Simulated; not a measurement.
Computed with DFT PBE, scalar-relativistic, plane waves, PAW. Cutoff 420 eV, Γ-centred meshes of about 0.25 Å⁻¹ or finer for metals and 0.3 Å⁻¹ for insulators (2π included), Gaussian smearing. Collinear spin where magnetic atoms keep a moment.

Relaxed structures of TaNb₂O₅, with energies over the first row. Coordination counts O atoms around Nb and Ta (those within 1.25 times the shortest such distance or 1.15 times the sum of covalent radii; a plus sign parts nearer from farther groups).

```json
{"#": "1", "form": "C2/m", "sites": "Ta 2a; Nb 4i; O 2b, 4i, 4i", "V (Å³/atom)": "11.7", "coordination": "Ta 6, Nb 6", "ΔE (meV/atom)": "0", "moments": "no moments"}
{"#": "2", "form": "R-3m", "sites": "Ta 3b; Nb 6c; O 6c, 6c, 3a", "V (Å³/atom)": "10.5", "coordination": "Ta 8, Nb 8", "ΔE (meV/atom)": "143", "moments": "ferromagnetic moments up to 0.5 μB"}
```

A further structure, relaxed alike (no moments):

```cif
data_structure
_symmetry_space_group_name_H-M 'P 1'
_symmetry_Int_Tables_number 1
_cell_length_a 5.1302
_cell_length_b 5.1302
_cell_length_c 11.4837
_cell_angle_alpha 90.000
_cell_angle_beta 90.000
_cell_angle_gamma 136.575
_cell_volume 207.76
loop_
_atom_site_label
_atom_site_type_symbol
_atom_site_fract_x
_atom_site_fract_y
_atom_site_fract_z
_atom_site_occupancy
Ta1 Ta 0.80941 0.19059 0.25000 1
Ta2 Ta 0.19059 0.80941 0.75000 1
Nb1 Nb 0.13506 0.86494 0.02917 1
Nb2 Nb 0.13506 0.86494 0.47083 1
Nb3 Nb 0.86494 0.13506 0.52917 1
Nb4 Nb 0.86494 0.13506 0.97083 1
O1 O 0.95582 0.04418 0.13644 1
O2 O 0.95582 0.04418 0.36356 1
O3 O 0.04418 0.95582 0.63644 1
O4 O 0.04418 0.95582 0.86356 1
O5 O 0.32327 0.67673 0.90467 1
O6 O 0.67673 0.32327 0.40467 1
O7 O 0.67673 0.32327 0.09533 1
O8 O 0.32327 0.67673 0.59533 1
O9 O 0.74918 0.25082 0.75000 1
O10 O 0.25082 0.74918 0.25000 1
```

Q: Place it among the others.

A: It falls between rows 1 and 2, 68 meV/atom above row 1, with space group Cmcm (No. 63) and 13.0 Å³/atom. Counting O atoms around Nb and Ta, this cell has Ta 4+2, Nb 5 and row 1 has Ta 6, Nb 6. Ta has 4 O at 1.91–1.98 Å, 2 O at 2.18 Å, 2 Nb at 3.25 Å and 4 Nb at 3.58 Å; Nb is surrounded by 4 O at 2.08–2.11 Å, 1 O at 2.29 Å, 1 Nb at 2.66 Å, 1 O at 2.77 Å, 2 Nb at 2.98 Å, 1 Ta at 3.25 Å and 2 Ta at 3.58 Å; around O on a site of symmetry m lie 1 Ta at 1.91 Å and 2 Nb at 2.09–2.11 Å; O on a second site of symmetry m is surrounded by 2 Nb at 2.08 Å, 1 Ta at 2.18 Å and 1 Nb at 2.29 Å; 1 more site not described.

Spin–orbit coupling, which can matter for Ta, is left out. In C2/m an odd number of electrons in the primitive cell allows no gap without spin; a larger cell or a magnetic state could open one. The magnetic state reached may not be the lowest. Trial moments fell under 0.15 μB along the way in C2/m and Cmcm; another start might hold them. With atoms moved at random, row 1 (by 14 meV/atom) fell into a lower structure. Row 2 and the further cell had no clear such test and can be saddle points. Some structure types and database cells were kept out of the candidates from the start, so a known form may be missing.

Wall time of the runs, where recorded: PBE single point (4 runs, 8 to 16 atoms), 37 s to 2.3 min each on one thread; PBE cell relaxation (3 runs, 8 to 16 atoms), 3 to 12 min each on one thread; PBE phonon run, 58 min on 3 threads. They ran on Intel Xeon at 2.7 GHz. Launch command of the longest: `dft run input.yaml --threads 3 --pin off --max-ram 7680MiB --backend cpu --events-out ev --progress --plain --runs-dir out`. This isn't a like-for-like benchmark. The hosts were shared with other jobs. The program was a development build.
